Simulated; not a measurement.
All numbers below come from DFT PBE, scalar-relativistic, plane waves, PAW. Settings: cutoff 420 eV, Γ-centred meshes spaced at most about 0.3 Å⁻¹, and about 0.25 Å⁻¹ or finer for metals (2π included), Gaussian smearing. No spin polarisation.

These are static total energies at zero pressure.

Two forms of Ba₃Mo were relaxed alike.

A. Space group P6/mmm (No. 191), hexagonal, a = 7.038 Å, c = 3.299 Å. Ba is surrounded by 2 Ba at 3.30 Å, 2 Mo at 3.52 Å and 4 Ba at 3.52 Å; Mo is surrounded by 2 Mo at 3.30 Å and 6 Ba at 3.52 Å.

B. Space group Pm-3n (No. 223), cubic, a = 6.726 Å. Ba has 2 Ba at 3.36 Å, 4 Mo at 3.76 Å and 8 Ba at 4.12 Å; around Mo lie 12 Ba at 3.76 Å.

Problem. Which would you expect to be lower, and how large is the difference?

Solution. B is lower, by 147 meV/atom. A has space group P6/mmm (No. 191), 35.4 Å³/atom and no gap on its mesh; B has the A15 type, space group Pm-3n (No. 223), 38.0 Å³/atom and no gap. Counting all near atoms (those within 1.25 times the shortest distance at each site; a plus sign parts nearer from farther groups), A has Ba 8, Mo 8 and B has Ba 2+12, Mo 12. The lower one is the more open, so pressure narrows the difference. Even the lower one lies +1.13 eV/atom against the reference forms of the elements (uncorrected), so neither is stable at this level. Both come from invented guesses. The lowest form computed isn't among them: it has the BiF3 (D0_3) type, space group Fm-3m (No. 225), 36.6 Å³/atom and lies 79 meV/atom below the best shown.

Cells relaxed within their symmetry can be saddle points. Some types were kept out of the candidates beforehand, so the set may lack a known form.
